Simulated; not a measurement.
## CuI: quadrupole couplings from first principles

```xyz
4
Lattice="4.2881 0.0000 0.0000 -2.1441 3.7136 0.0000 0.0000 0.0000 7.0565" Properties=species:S:1:pos:R:3 pbc="T T T"
Cu    0.0000    2.4758    0.0110
Cu    2.1441    1.2379    3.5392
I     0.0000    2.4758    2.6422
I     2.1441    1.2379    6.1705
```

Atoms are numbered in the order listed.

The conventional cell has a = 4.288 Å, b = 4.288 Å, c = 7.056 Å, α = 90.00°, β = 90.00°, γ = 120.00°. Around Cu (atom 1) lie 4 I at 2.63 Å. I (atom 3) has 4 Cu at 2.63 Å as nearest neighbours.

The structure comes from a relaxation in the same program, started in the wurtzite type, and has space group P6_3mc. Whether it is a known phase or the ground state wasn't checked.

Levels of theory: DFT, PBE, all-electron PAW with datasets made for the crystal, scalar-relativistic; DFT, PBE, PAW with the program's default frozen-core files, scalar-relativistic.

For the crystal-made all-electron datasets (AE datasets): a Γ-centred 10×10×6 k mesh, Fermi–Dirac smearing of 0.08 eV, cutoff 220 eV (chosen by the program for this cell), no spin polarisation. PAW takes a cutoff of 420 eV at this cell. The runs share mesh, smearing and spin set-up.

Spin–orbit coupling is left out, which moves gradients at and beside heavy atoms by some per cent and at worst by a factor of two.

Vzz is the principal value of largest size of the traceless field-gradient tensor, in 10²¹ V/m², and η = (Vxx − Vyy)/Vzz with |Vzz| ≥ |Vyy| ≥ |Vxx|.

```tsv
site	site symmetry	Vzz (η), AE datasets	Vzz (η), PAW
Cu1	3m.	-0.05 (η = 0.00)	-0.04 (η = 0.00)
I3	3m.	1.21 (η = 0.00)	1.20 (η = 0.00)
```

The Cartesian tensor at I3 from AE datasets, in 10²¹ V/m²:

```
-0.61  0.00  0.00
 0.00 -0.61  0.00
 0.00  0.00  1.21
```

Task: Taking Q(I-127) = -0.696 b, what quadrupole coupling constant follows at I3 from AE datasets?

Result: Cq = eQVzz/h = 24.180 MHz × -0.696 × (1.21) = -20.4 MHz.

Of two timed runs behind this (inputs of 4 atoms), the shorter took 85 s of wall time and the longer 93 s, on one thread (processor not recorded). The program was a development build.
